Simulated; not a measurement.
## Migration: K started in the widest void in zincblende InP, 65 atoms, charge +1

Method: DFT, PBEsol, PAW, plane waves.

Command:

```sh
dft run in.yaml --threads 8 --pin off --max-ram 118750MiB --runs-dir r --events-out ev --progress --plain --backend cuda --devices 0, --max-vram 170GiB
```

The input less its lattice and atoms:

```yaml
crystal:
  symmetry: { detect: false }
kpoints:
  mp_grid: { grid: [1, 1, 1], shift: [0.25, 0.25, 0.25] }
hamiltonian:
  xc: pbesol
total_charge: 1
scf:
  occupations: { method: fermi_dirac, width: 0.01 }
neb:
  images: 5
  f_tol: 0.06
  max_iterations: 90
  relax_end_points: true
```

First end, relaxed:

```
In P K
1.0
    11.75602    0.00000    0.00000
     0.00000   11.75602    0.00000
     0.00000    0.00000   11.75602
In P K
32 32 1
Direct
  0.00053 0.00078 0.00075
  0.99643 0.99673 0.49740
  0.99640 0.49746 0.99666
  0.99925 0.50033 0.50030
  0.49719 0.99673 0.99668
  0.50005 0.99956 0.50028
  0.50005 0.50034 0.99952
  0.51518 0.51556 0.51546
  0.24965 0.24992 0.99991
  0.23531 0.23561 0.51522
  0.25145 0.75323 0.99689
  0.24946 0.75055 0.50031
  0.75292 0.25171 0.99690
  0.75021 0.24976 0.50030
  0.74911 0.74939 0.00088
  0.75329 0.75358 0.49790
  0.24964 0.00000 0.24988
  0.25145 0.99692 0.75315
  0.23527 0.51524 0.23550
  0.24947 0.50038 0.75050
  0.75290 0.99695 0.25162
  0.74914 0.00095 0.74934
  0.75020 0.50037 0.24972
  0.75327 0.49791 0.75349
  0.99962 0.24994 0.24990
  0.99669 0.25171 0.75319
  0.99666 0.75323 0.25169
  0.00064 0.74938 0.74936
  0.51496 0.23561 0.23559
  0.50006 0.24976 0.75050
  0.50005 0.75056 0.24973
  0.49772 0.75358 0.75354
  0.12498 0.12530 0.12525
  0.11430 0.11455 0.63436
  0.11426 0.63444 0.11449
  0.12492 0.62453 0.62449
  0.63412 0.11460 0.11453
  0.62424 0.12522 0.62449
  0.62424 0.62456 0.12518
  0.63567 0.63592 0.63588
  0.37476 0.37506 0.12349
  0.37465 0.37494 0.62653
  0.37442 0.87484 0.12519
  0.37457 0.87495 0.62468
  0.87452 0.37472 0.12519
  0.87471 0.37478 0.62468
  0.87465 0.87493 0.12361
  0.87483 0.87510 0.62625
  0.37478 0.12357 0.37503
  0.37440 0.12521 0.87477
  0.37461 0.62661 0.37487
  0.37457 0.62473 0.87493
  0.87451 0.12521 0.37465
  0.87466 0.12366 0.87490
  0.87469 0.62472 0.37477
  0.87479 0.62627 0.87503
  0.12320 0.37505 0.37500
  0.12497 0.37472 0.87479
  0.12496 0.87485 0.37466
  0.12339 0.87492 0.87487
  0.62622 0.37496 0.37491
  0.62444 0.37481 0.87493
  0.62445 0.87497 0.37477
  0.62605 0.87513 0.87507
  0.37508 0.37547 0.37536
```

The last end differs by the jump below and was relaxed too.

Atom 65 (K) jumps. The converged band:

```csv
image,path length (Å),energy (eV),x of the mover (Å),y (Å),z (Å)
0,0.00,0.000,4.409,4.414,4.413
1,0.55,0.204,4.233,4.237,4.236
2,1.10,0.825,3.959,3.962,3.962
3,1.64,1.207,3.654,3.657,3.657
4,2.19,0.840,3.352,3.355,3.354
5,2.73,0.298,3.093,3.096,3.096
6,3.27,0.141,2.938,2.942,2.941
```

Highest image (3):

```
In P K
1.0
    11.75602    0.00000    0.00000
     0.00000   11.75602    0.00000
     0.00000    0.00000   11.75602
In P K
32 32 1
Direct
  0.00613 0.00642 0.00637
  0.99484 0.99514 0.49807
  0.99484 0.49812 0.99509
  0.98876 0.50807 0.50802
  0.49782 0.99514 0.99509
  0.50777 0.98906 0.50802
  0.50777 0.50807 0.98901
  0.49694 0.49723 0.49718
  0.25479 0.25509 0.99962
  0.23696 0.23726 0.52689
  0.25174 0.75415 0.99629
  0.24835 0.74950 0.50071
  0.75385 0.25204 0.99629
  0.74920 0.24865 0.50071
  0.75204 0.75233 0.99987
  0.74786 0.74815 0.50025
  0.25479 0.99968 0.25504
  0.25174 0.99634 0.75409
  0.23696 0.52693 0.23720
  0.24835 0.50076 0.74945
  0.75385 0.99634 0.25198
  0.75204 0.99993 0.75228
  0.74920 0.50076 0.24859
  0.74786 0.50031 0.74809
  0.99938 0.25509 0.25504
  0.99605 0.25204 0.75410
  0.99605 0.75415 0.25199
  0.99963 0.75233 0.75228
  0.52664 0.23725 0.23721
  0.50047 0.24865 0.74945
  0.50047 0.74950 0.24860
  0.50002 0.74815 0.74810
  0.13205 0.13235 0.13230
  0.11183 0.11213 0.63667
  0.11183 0.63673 0.11208
  0.12302 0.62717 0.62712
  0.63643 0.11213 0.11208
  0.62688 0.12332 0.62712
  0.62688 0.62718 0.12326
  0.62130 0.62160 0.62154
  0.38574 0.38604 0.11164
  0.37262 0.37292 0.62525
  0.37474 0.87463 0.12519
  0.37344 0.87179 0.62682
  0.87434 0.37503 0.12519
  0.87150 0.37374 0.62682
  0.87732 0.87761 0.12341
  0.87193 0.87223 0.62554
  0.38574 0.11170 0.38599
  0.37474 0.12524 0.87457
  0.37262 0.62529 0.37286
  0.37344 0.62687 0.87174
  0.87434 0.12524 0.37498
  0.87732 0.12347 0.87756
  0.87150 0.62687 0.37369
  0.87193 0.62559 0.87217
  0.11141 0.38604 0.38599
  0.12494 0.37503 0.87457
  0.12494 0.87463 0.37498
  0.12317 0.87761 0.87756
  0.62500 0.37292 0.37286
  0.62657 0.37374 0.87174
  0.62657 0.87179 0.37369
  0.62530 0.87223 0.87217
  0.31081 0.31111 0.31106
```

Problem. What are the barriers forward and back?

Solution. 1.207 eV forward and 1.066 eV back, at the single k point (¼, ¼, ¼) without its symmetry partners and without charge corrections. The two differ because the ends are different sites or relaxed into different distortions; from the lower end the barrier is the larger one. The one k point singles out an axis, so the ends can be distorted along it and jumps that symmetry makes equal can differ. The highest image climbed; that it is a first-order saddle isn't proved.

Time: 24 s of wall time on one NVIDIA GB200 with 8 processor threads, on a host shared with other runs; peak host memory 3 GiB.
